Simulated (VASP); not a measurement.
Set up this calculation in VASP 6.6.1, as the native input.

```yaml
Task: relaxation of cell and atoms
Functional: r2SCAN
Potentials_or_basis: VASP PAW PBE potentials, release 64 (Cr_pv)
Cutoff: 600 eV
k_mesh: 6 × 6 × 4
Occupations: gaussian, width 0.1 eV
Spin: no spin polarisation
Dipole_correction: no
Further_INCAR_settings: ALGO = Normal; EDIFF = 1e-07; IBRION = 2; EDIFFG = -0.04; NSW = 90; ISIF = 3
```

The system is Cr.

```
Cr
1.0
     2.01021   -3.40693    0.00000
     2.01021    3.40693    0.00000
     0.00000    0.00000    4.02577
Cr
4
Cartesian
  2.0102 2.3678 0.3160
  2.0102 -1.0391 1.6969
  2.0102 -2.3678 3.7097
  2.0102 1.0391 2.3289
```

The cell was built by a generator and needn't be a form met in nature.

One way to write it, as run:

POSCAR

```
Cr
1.0
    2.0102088612     -3.4069312307      0.0000000000
    2.0102088612      3.4069312307      0.0000000000
    0.0000000000      0.0000000000      4.0257655634
Cr
4
Direct
    0.1525000000      0.8475000000      0.0785000000
    0.6525000000      0.3475000000      0.4215000000
    0.8475000000      0.1525000000      0.9215000000
    0.3475000000      0.6525000000      0.5785000000
```

INCAR.step1

```
PREC     = Accurate       # precision mode
ENCUT    = 600            # plane-wave cutoff, eV
ISMEAR   = 0              # smearing method
SIGMA    = 0.1            # smearing width, eV
LREAL    = F              # projectors in reciprocal space
LASPH    = T              # aspherical terms in the spheres
NELM     = 80             # most SCF steps
GGA      = PE             # functional
ALGO     = Normal         # electronic algorithm
EDIFF    = 1E-4           # SCF threshold, eV
LWAVE    = T              # write WAVECAR
LCHARG   = F              # write CHGCAR
```

INCAR.step2

```
PREC     = Accurate       # precision mode
ENCUT    = 600            # plane-wave cutoff, eV
EDIFF    = 1E-7           # SCF threshold, eV
ISMEAR   = 0              # smearing method
SIGMA    = 0.1            # smearing width, eV
LREAL    = F              # projectors in reciprocal space
LASPH    = T              # aspherical terms in the spheres
NELM     = 80             # most SCF steps
ALGO     = Normal         # electronic algorithm
ISIF     = 3              # what is computed and relaxed
LWAVE    = F              # write WAVECAR
LCHARG   = F              # write CHGCAR
METAGGA  = R2SCAN         # meta-GGA
LMIXTAU  = T            
IBRION   = 2              # ionic algorithm
NSW      = 90             # ionic steps
EDIFFG   = -0.04          # ionic threshold
ISTART   = 1
```

KPOINTS

```
regular mesh
0
Gamma
  6 6 4
```

Potentials or basis: VASP PAW PBE potentials, release 64 (Cr_pv).

The run is started by

```console
$ cat potpaw_PBE.64/Cr_pv/POTCAR > POTCAR
$ cp INCAR.step1 INCAR
$ mpirun -np 1 vasp_std > vasp.out
$ cp INCAR.step2 INCAR
$ mpirun -np 1 vasp_std > vasp.out
```

Results of the run:

```
Relaxed volume                         : 11.83 Å³/atom
Relaxed cell                           : a = 4.766 Å, b = 4.766 Å, c = 2.774 Å, α = 90.00°, β = 90.00°, γ = 131.32°
Space group after relaxing (to 0.05 Å) : Fmmm (No. 69)
Energy gained by relaxing              : 593.4 meV/atom
Ionic steps                            : 29
Pressure after relaxing                : -0.1 GPa
Largest force after relaxing           : 0.035 eV/Å
Band gap on the k mesh                 : none (metal or under the smearing width)
```

Caveat: the k mesh is coarse (spacing up to 0.39 Å⁻¹), so the values aren't converged; the PAW data sets were made with another functional, which shifts forces and pressure a little; the run has no spin polarisation.

It took 72 min on 1 thread of AMD EPYC 9R45 96-Core Processor (Zen 5) (shared host), peak memory 0.21 GiB.
